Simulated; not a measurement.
Theory: DFT PBE, scalar-relativistic, plane waves, PAW. All cells share a 420 eV cutoff and Γ-centred k meshes spaced at most about 0.3 Å⁻¹ (about 0.25 or finer for metals, 2π included). No spin polarisation.

These are static total energies at zero pressure.

Compare these two cells of CdTe2Pb3, each relaxed at this level.

A. Space group P4mm (No. 99), tetragonal, a = 4.096 Å, c = 11.311 Å. Cd has 5 Pb at 3.25–3.43 Å, 4 Te at 3.49 Å, 1 Te at 3.85 Å and 4 Cd at 4.10 Å; Te on its first site has 5 Pb at 3.25–3.41 Å, 4 Cd at 3.49 Å, 1 Pb at 4.08 Å and 4 Te at 4.10 Å; Te on its second site is surrounded by 4 Pb at 3.23 Å, 4 Pb at 3.75 Å, 1 Cd at 3.85 Å, 1 Pb at 4.03 Å and 4 Te at 4.10 Å; Pb on its first site is surrounded by 4 Te at 3.23 Å, 9 Pb at 3.82–4.10 Å and 1 Te at 4.08 Å; Pb on its second site has 4 Cd at 3.25 Å, 1 Te at 3.41 Å, 4 Te at 3.75 Å, 1 Pb at 3.82 Å and 4 Pb at 4.10 Å; 1 more site not described.

B. Space group P-4m2 (No. 115), tetragonal, a = 4.608 Å, c = 9.229 Å. Around Cd lie 4 Pb at 3.26 Å, 4 Te at 3.77 Å and 4 Pb at 3.78 Å; around Te lie 5 Pb at 3.25–3.26 Å, 2 Cd at 3.77 Å and 2 Pb at 3.77 Å; Pb on a site of symmetry -4m2 has 4 Cd at 3.26 Å, 4 Te at 3.77 Å and 4 Pb at 3.78 Å; around Pb on a site of symmetry 2mm lie 5 Te at 3.25–3.26 Å, 2 Cd at 3.78 Å and 2 Pb at 3.78 Å.

Task: Which is lower in energy, and by how much?

Result: B is lower, by 64 meV/atom. A has space group P4mm (No. 99), 31.6 Å³/atom and no gap on its mesh; B has space group P-4m2 (No. 115), 32.7 Å³/atom and no gap. Counting Te atoms around Cd and Pb (those within 1.25 times the shortest such distance or 1.15 times the sum of covalent radii; a plus sign parts nearer from farther groups; the shortest distance is added where it is long for a bond; a slash parts the counts of unlike sites), A has Cd 4+1 from 3.5 Å, Pb 4/1+4 from 3.4 Å/4+1 and B has Cd 4 from 3.8 Å, Pb 4 from 3.8 Å/5. Both come from invented guesses. The lowest form computed isn't among them: it has space group C2/m (No. 12), 33.7 Å³/atom and lies 22 meV/atom below the best shown.

Weakly bound directions are ill-defined at this level, which has no dispersion term (P4mm), and this can change margins and order among such cells. Spin–orbit coupling, which can matter for Pb and Te, is left out. Cells relaxed within their symmetry can be saddle points. Some candidate types were left out of the draw beforehand, so a known form may be missing.
